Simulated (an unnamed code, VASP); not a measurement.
**WS: VASP beside the unnamed code**

INCAR

```
SYSTEM = WS
  PREC = Accurate
  ENCUT = 600
  EDIFF = 1E-6
  ISMEAR = 0
  SIGMA = 0.1
  LREAL = .FALSE.
  LASPH = .TRUE.
  NELM = 80
  ALGO = Normal
  ISIF = 3
  LWAVE = .FALSE.
  LCHARG = .FALSE.
  GGA = PE
  IBRION = 2
  NSW = 100
  EDIFFG = -0.05
```

Contents of KPOINTS:

```
regular mesh
0
G
  6 6 4
  0 0 0
```

POSCAR

```
WS
1.0
    3.3989911702      0.0000000000      0.0000000000
   -1.6994955851      2.9436127006      0.0000000000
    0.0000000000      0.0000000000      5.2684363138
W S
2 2
Direct
    0.0000000000      0.0000000000      0.0000000000
    0.0000000000      0.0000000000      0.5000000000
    0.3333333333      0.6666666667      0.2500000000
    0.6666666667      0.3333333333      0.7500000000
```

Input for the unnamed code:

```yaml
crystal:
  lattice:
    - [3.3989911702, 0.0, 0.0]
    - [-1.6994955851, 2.9436127006, 0.0]
    - [0.0, 0.0, 5.2684363138]
  atoms:
    - { symbol: W, position: [0.0, 0.0, 0.0] }
    - { symbol: W, position: [0.0, 0.0, 0.5] }
    - { symbol: S, position: [0.3333333333, 0.6666666667, 0.25] }
    - { symbol: S, position: [0.6666666667, 0.3333333333, 0.75] }
basis:
  ecutwfc: 420
kpoints:
  mp_grid: { grid: [6, 6, 4] }
hamiltonian:
  xc: pbe
scf:
  occupations: { method: gaussian, width: 0.1 }
output:
  forces: true
  stress: true
  eigenvalues: true
relax:
  adjacent_minimum: "off"
  f_tol: 0.05
  max_steps: 80
  cell: { stress_tol: 0.5 }
```

The cell was built by a generator and needn't be a form met in nature.

Alike in both runs: task relaxation of cell and atoms; functional PBE; k mesh 6 × 6 × 4; occupations gaussian, width 0.1 eV; no spin polarisation.

|  | VASP | unnamed code |
| --- | --- | --- |
| version | VASP 6.6.1 | unnamed code |
| potentials or method | VASP PAW PBE potentials, release 64 (W_sv, S) | scalar-relativistic, plane waves, PAW |
| plane-wave cutoff (eV) | 600 | 420 |
| valence electrons in the cell | 40 | 40 |

```csv
,VASP,unnamed code,unnamed code less VASP
"gap on the k mesh at the Fermi level, each at its own relaxed structure (eV)",none,none,-
relaxed volume (Å³/atom),14.56,14.64,+0.081
relaxed cell length with the largest relative difference (Å),6.816,6.377,-0.4394
energy change over the relaxation (meV/atom),-495,-485,+9.8
```

A gap of «none» marks a metal or a gap that the smearing closes. One of these differences is far larger than is usual between the two programs; its cause wasn't traced.

 Spin-orbit coupling is left out, which matters for the levels of W.

How long it took:

- unnamed code: 23 s of wall time on 1 thread of an AMD EPYC 7R43 (Zen 3), started by `dft run input.yaml --threads 1 --pin off --max-ram 2560MiB --backend cpu --events-out ev --progress --plain --runs-dir out`.

Each run was timed once on a shared host, so it is rough. The unnamed code's time covers its whole relaxation, of 10 steps. The unnamed code was a development build.
